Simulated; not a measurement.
The base level is DFT PBE, scalar-relativistic, plane waves, PAW. All cells share a 420 eV cutoff and Γ-centred k meshes spaced about 0.3 Å⁻¹ or finer (0.25 for metals, 2π included). No spin polarisation.

Structures of CdSe4, relaxed with PBE:

A. Space group Pmm2 (No. 25), orthorhombic, a = 4.074 Å, b = 8.269 Å, c = 5.498 Å. Cd has 4 Se at 2.76 Å; Se on its first site is surrounded by 2 Se at 2.40–2.49 Å; Se on its second site is surrounded by 1 Se at 2.40 Å and 2 Cd at 2.76 Å.

B. Space group P2_1/c (No. 14), monoclinic, a = 6.599 Å, b = 5.611 Å, c = 8.401 Å, β = 105.7°. Cd has 2 Se at 2.62 Å and 2 Se at 3.06 Å; around Se on its first site lie 2 Se at 2.37–2.44 Å; Se on its second site has 1 Se at 2.37 Å and 1 Cd at 2.62 Å.

With PBE the energies per atom relative to A are: B −38 meV.

Problem. Does r2SCAN, as single points on these cells at 500 eV, keep the order?

Solution. The order stays B < A.

```csv
cell,group,"coarse PBE screen (meV/atom, to 10)","PBE, fine mesh (meV/atom)",r2SCAN at the PBE cell (meV/atom),r2SCAN pressure (GPa),gap PBE (eV),gap r2SCAN (eV)
A,Pmm2,0,0,0,-1.0,0.00,0.00
B,P2_1/c,-50,-38,-70,-1.5,0.68,0.95
```

Energies count from A, gaps are read on the mesh, and pressure is positive in compression.

No dispersion correction is applied, so the spacing and binding between layers, chains or molecules are poorly described (Pmm2), and this can change margins and order among such cells. Kohn–Sham gaps at this level usually fall short of measured ones. With atoms moved at random, B ended within 5 meV/atom of its own energy, in a cell of lower symmetry. Other cells relaxed within their symmetry can be saddle points.

Wall-clock times, where recorded: r2SCAN single point (2 runs, 5 to 10 atoms), 27 to 58 s each on one thread; PBE cell relaxation (2 runs, 5 to 10 atoms), 2.1 to 4.5 min each on one thread; PBE phonon run, 24 min on 3 threads. They ran on AMD EPYC 9R45 (Zen 5). Launch command of the longest: `dft run input.yaml --threads 3 --pin off --max-ram 7680MiB --backend cpu --events-out ev --progress --plain --runs-dir out`. This isn't a like-for-like benchmark. The hosts were shared with other jobs. The program was a development build.
